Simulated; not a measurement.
Method: DFT PBE, scalar-relativistic, plane waves, PAW. Settings: cutoff 420 eV, Γ-centred meshes spaced at most about 0.3 Å⁻¹, and about 0.25 Å⁻¹ or finer for metals (2π included), Gaussian smearing. No spin polarisation.

All energies are static (0 K, no zero-point motion).

Compare these two cells of Lu₅F, each relaxed at this level.

1.

```yaml
crystal:
  lattice:
    - [5.67863, 0.00000, 0.00000]
    - [-2.83931, 4.91784, 0.00000]
    - [0.00000, 0.00000, 6.00498]
  atoms:
    - { symbol: Lu, position: [0.33333, 0.66667, 0.75965] }
    - { symbol: Lu, position: [0.33333, 0.66667, 0.24035] }
    - { symbol: Lu, position: [0.66667, 0.33333, 0.24035] }
    - { symbol: Lu, position: [0.66667, 0.33333, 0.75965] }
    - { symbol: Lu, position: [0.00000, 0.00000, 0.00000] }
    - { symbol: F, position: [0.00000, 0.00000, 0.50000] }
```

2.

```yaml
crystal:
  lattice:
    - [5.84528, 0.00000, 0.00000]
    - [-2.92264, 5.06216, 0.00000]
    - [0.00000, 0.00000, 5.37658]
  atoms:
    - { symbol: Lu, position: [0.32377, 0.00000, 0.50000] }
    - { symbol: Lu, position: [0.67623, 0.67623, 0.50000] }
    - { symbol: Lu, position: [0.00000, 0.32377, 0.50000] }
    - { symbol: Lu, position: [0.33333, 0.66667, 0.00000] }
    - { symbol: Lu, position: [0.66667, 0.33333, 0.00000] }
    - { symbol: F, position: [0.00000, 0.00000, 0.00000] }
```

Question: Which would you expect to be lower, and how large is the difference?

Answer: Cell 2 is lower, by 209 meV/atom. Cell 1 has space group P6/mmm (No. 191), 27.9 Å³/atom and no gap on its mesh; cell 2 has space group P-62m (No. 189), 26.5 Å³/atom and no gap. Counting Lu atoms around F (those within 1.25 times the shortest such distance or 1.15 times the sum of covalent radii, 1.27 where that leaves under three; a plus sign parts nearer from farther groups; the shortest distance is added where it exceeds 1.18 times the sum of covalent radii), cell 1 has F 2+12 from 3.0 Å and cell 2 has F 12 from 3.3 Å. The denser one is the lower, and pressure would at first widen the difference. Both come from invented guesses.

Cells relaxed within their symmetry can be saddle points.
